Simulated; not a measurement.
Here is an unrelaxed guess for MgZn2O3.

```
CELL_PARAMETERS angstrom
3.28138 0.00000 0.00000
-1.64069 2.84176 0.00000
0.00000 0.00000 15.76507
ATOMIC_POSITIONS crystal
Mg 0.33333 0.66667 0.33333
Mg 0.66667 0.33333 0.83333
Zn 0.33333 0.66667 0.00000
Zn 0.33333 0.66667 0.66667
Zn 0.66667 0.33333 0.16667
Zn 0.66667 0.33333 0.50000
O 0.33333 0.66667 0.12737
O 0.33333 0.66667 0.46070
O 0.33333 0.66667 0.79403
O 0.66667 0.33333 0.29403
O 0.66667 0.33333 0.62737
O 0.66667 0.33333 0.96070
```

Theory: DFT PBE, scalar-relativistic, plane waves, PAW. Cutoff 420 eV; k points 6×6×1 on the computed 12-atom cell (Γ-centred); Gaussian smearing, width 0.10 eV; no spin polarisation.

Energies over the elements count from the elements' standard structures at the same level (O₂ as a molecule), with no fitted energy shifts.

Q: What does a single point on this coarse mesh give?

A: The pressure is 0.4 GPa (the mean over three directions, positive in compression), the largest force is 0.27 eV/Å, and the energy is −1.82 eV/atom against the elements. The shortest distance is 1.99 Å.

Q: Is it a good guess?

A: A good one: relaxing gains under 0.03 eV/atom in 4 ionic steps and ends at −1.825 eV/atom on the finer mesh. The symmetry stays P6_3mc (No. 186). The volume per atom stays near 12.3 Å³. The shortest distance goes from 1.99 Å (Mg–O and Zn–O) to 1.98 Å (Mg–O). Conventional cell: a = 3.291 Å, c = 15.716 Å. Mg has 4 O at 1.98–2.00 Å; around Zn on its first site lie 4 O at 2.00–2.01 Å; O on its first site has 4 Zn at 2.00–2.01 Å; 3 more sites not described.

The last run used a 12×12×2 mesh (in the run's order of axes) for its 12-atom cell and Gaussian smearing of 0.02 eV. The relaxation can't lower the symmetry of the start, and the grade says only how near the guess is to its own end. A later test with randomly moved atoms came back to the same energy, though modes that don't fit the test's cell weren't probed.

Wall time of the runs with 12 atoms in the input, where recorded: PBE single point, 11 s; PBE cell relaxation, 4.6 min. They ran on one thread of Intel Xeon at 2.5 GHz (Skylake/Cascade Lake). Launch command: `dft run input.yaml --threads 1 --pin off --max-ram 2560MiB --backend cpu --events-out ev --progress --plain --runs-dir out`. Each time covers all that its run computed. The hosts were shared, and the program was a development build.
